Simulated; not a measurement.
An ordered 4-atom cell of Y2AsN on the rocksalt lattice (P4/mmm), relaxed with r2SCAN. It is tetragonal, P4/mmm (No. 123); a = 3.835 Å, c = 5.448 Å in the conventional setting, 20.03 Å³ an atom. N is surrounded by 6 Y at 2.71–2.72 Å; Y is surrounded by 4 As at 2.71 Å and 2 N at 2.72 Å; As is surrounded by 6 Y at 2.71–2.72 Å; Y is surrounded by 4 N at 2.71 Å and 2 As at 2.72 Å.

```cif
data_structure
_symmetry_space_group_name_H-M 'P4/mmm'
_symmetry_Int_Tables_number 123
_cell_length_a 3.8347
_cell_length_b 3.8347
_cell_length_c 5.4481
_cell_angle_alpha 90.000
_cell_angle_beta 90.000
_cell_angle_gamma 90.000
_cell_volume 80.11
loop_
_atom_site_label
_atom_site_type_symbol
_atom_site_symmetry_multiplicity
_atom_site_Wyckoff_symbol
_atom_site_fract_x
_atom_site_fract_y
_atom_site_fract_z
_atom_site_occupancy
N1 N 1 a 0.00000 0.00000 0.00000 1
Y1 Y 1 b 0.00000 0.00000 0.50000 1
As1 As 1 d 0.50000 0.50000 0.50000 1
Y2 Y 1 c 0.50000 0.50000 0.00000 1
```

The questions ask for values computed with a PAW code on this geometry. The calculation is non-magnetic, and the structure need not be a phase that has been made.

Given (6×6×6 mesh): PBE gives no gap: the lowest nominally empty band dips 0.63 eV below the top of the last filled one (its bottom at M, the top at Γ), so the cell is a metal or semimetal at this level.

(1) What does PBE+SOC give for the gap (6×6×6 mesh)?

(2) What does r2SCAN give for the gap (6×6×6 mesh)?

(3) What do these levels agree on?

Results:

(1) With PBE+SOC the bands overlap by 0.59 eV (counted from 1, band 42 peaks at Γ and band 43 bottoms out at M): no gap.

(2) With r2SCAN the bands overlap by 0.30 eV (counted from 1, band 21 peaks at Γ and band 22 bottoms out at M): no gap.

(3) No level opens a gap, but no hybrid is among them, and semilocal functionals can close a real gap.

Only the levels marked +SOC include spin-orbit coupling.

Time and hardware: 5 timed runs behind this (inputs of 4 atoms) took 5 to 23 s of wall time each (median 20 s), on 2 threads of Intel Xeon Platinum 8488C (Sapphire Rapids). Among them: PBE band structure, 5 s; r2SCAN single point, 7.5 s; r2SCAN relaxation, 20 s; PBE relaxation, 20 s. Launch command: `dft run input.yaml --threads 2 --pin off --max-ram 2211MiB --backend cpu --events-out ev --progress --plain --runs-dir out`. Each time covers all that its run computed. The hosts were shared with other jobs. The program was a development build.
